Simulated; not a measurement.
**TaO$_{2}$**

```
CELL_PARAMETERS angstrom
2.97657 0.00000 0.00000
-1.48829 2.57779 0.00000
0.00000 0.00000 6.14218
ATOMIC_POSITIONS crystal
Ta 0.00000 0.00000 0.00000
O 0.33333 0.66667 0.19225
O 0.33333 0.66667 0.80775
```

Atoms are numbered in the order listed.

The cell was built from the MoS2 1H type and relaxed in the same program, and has space group P-6m2; it needn't be a known or the stable phase.

Spin polarisation is left out, and whether a magnetic state lies lower isn't shown here.

Spin–orbit coupling is left out, though it moves levels of the heavy atoms by tenths of an eV or more.

Levels of theory: DFT, PBE, all-electron LAPW, scalar-relativistic; DFT, PBE, PAW with the program's default frozen-core files, scalar-relativistic.

For LAPW: a Γ-centred 15×15×7 k mesh, Fermi–Dirac smearing of 0.03 eV, basis error target 0.5 meV/atom, no spin polarisation. PAW takes a cutoff of 420 eV at this cell. The runs share mesh, smearing and spin set-up. Values come from LAPW unless marked.

```json
{
 "Pressure at this cell": "0.12 GPa",
 "Band gap": "none: with an odd electron count and no spin polarisation the bands can't all be full, a metal in this set-up (spin order or a larger cell could open a gap)",
 "Largest force": "0.010 eV/Å on O2",
 "Density of states at the Fermi level (0.2 eV bin)": "3.47 states/eV per cell",
 "Löwdin charges (with 0.14 e of the cell spilling out of the atomic basis, so their sizes and signs hang on that basis)": "Ta1 1.29, O2 -0.58 e",
 "Bader charges (from the PAW run)": "Ta1 +2.26, O2 -1.13 e",
 "Volume per atom": "106.0 bohr³"
}
```

Timing: of two timed runs behind this (inputs of 3 atoms), the shorter took 57 s of wall time and the longer 4.5 min, on one thread of AMD EPYC 7R43 (Zen 3). Launch command: `dft run input.yaml --threads 1 --pin off --max-ram 3072MiB --backend cpu --events-out ev --progress --plain --runs-dir out`. The hosts were shared, so the times are rough. The program was a development build.
